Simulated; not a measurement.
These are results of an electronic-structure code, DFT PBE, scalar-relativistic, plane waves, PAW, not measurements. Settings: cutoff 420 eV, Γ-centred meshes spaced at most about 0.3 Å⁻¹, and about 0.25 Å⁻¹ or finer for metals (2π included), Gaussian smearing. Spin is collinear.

Temperature and zero-point effects are left out.

Compare these two cells of Ca3CrSe4, each relaxed at this level.

A. (parallel moments up to 3.6 μB)

```cif
data_structure
_symmetry_space_group_name_H-M 'Cmmm'
_symmetry_Int_Tables_number 65
_cell_length_a 8.2089
_cell_length_b 11.5053
_cell_length_c 4.1587
_cell_angle_alpha 90.000
_cell_angle_beta 90.000
_cell_angle_gamma 90.000
_cell_volume 392.77
loop_
_atom_site_label
_atom_site_type_symbol
_atom_site_symmetry_multiplicity
_atom_site_Wyckoff_symbol
_atom_site_fract_x
_atom_site_fract_y
_atom_site_fract_z
_atom_site_occupancy
Ca1 Ca 2 b 0.50000 0.00000 0.00000 1
Ca2 Ca 4 f 0.25000 0.25000 0.50000 1
Cr1 Cr 2 a 0.00000 0.00000 0.00000 1
Se1 Se 4 i 0.50000 0.26499 0.00000 1
Se2 Se 4 h 0.76400 0.00000 0.50000 1
```

B. (parallel moments up to 3.8 μB)

```cif
data_structure
_symmetry_space_group_name_H-M 'Pm-3m'
_symmetry_Int_Tables_number 221
_cell_length_a 5.8213
_cell_length_b 5.8213
_cell_length_c 5.8213
_cell_angle_alpha 90.000
_cell_angle_beta 90.000
_cell_angle_gamma 90.000
_cell_volume 197.26
loop_
_atom_site_label
_atom_site_type_symbol
_atom_site_symmetry_multiplicity
_atom_site_Wyckoff_symbol
_atom_site_fract_x
_atom_site_fract_y
_atom_site_fract_z
_atom_site_occupancy
Ca1 Ca 3 c 0.00000 0.50000 0.50000 1
Cr1 Cr 1 a 0.00000 0.00000 0.00000 1
Se1 Se 3 d 0.50000 0.00000 0.00000 1
Se2 Se 1 b 0.50000 0.50000 0.50000 1
```

Question: Which placement of the atoms is lower in energy, and by how much?

Answer: B is lower, by 8 meV/atom. The two share one framework of sites and differ in which element sits where. A has Ca and Cr ordered on rock salt sites, space group Cmmm (No. 65), 24.5 Å³/atom and no gap on its mesh; B has Ca and Cr ordered on rock salt sites, space group Pm-3m (No. 221), 24.7 Å³/atom and no gap. Counting Se atoms around Ca and Cr (those within 1.25 times the shortest such distance or 1.15 times the sum of covalent radii), A and B both have Ca 6, Cr 6. In A, around Ca on a site of symmetry mmm lie 6 Se at 3.00–3.05 Å; around Cr lie 6 Se at 2.70–2.84 Å; Se on a site of symmetry m2m has 1 Cr at 2.70 Å and 5 Ca at 2.93–3.05 Å; 2 more sites not described. In B, around Ca lie 6 Se at 2.91 Å; Cr is surrounded by 6 Se at 2.91 Å; around Se on a site of symmetry 4/mmm lie 2 Cr at 2.91 Å and 4 Ca at 2.91 Å; 1 more site not described. Both come from invented guesses.

For metals, differences of a few meV/atom aren't resolved. No Hubbard U is applied to the 3d shell of Cr. The magnetic state reached may not be the lowest. Cells relaxed within their symmetry can be saddle points.
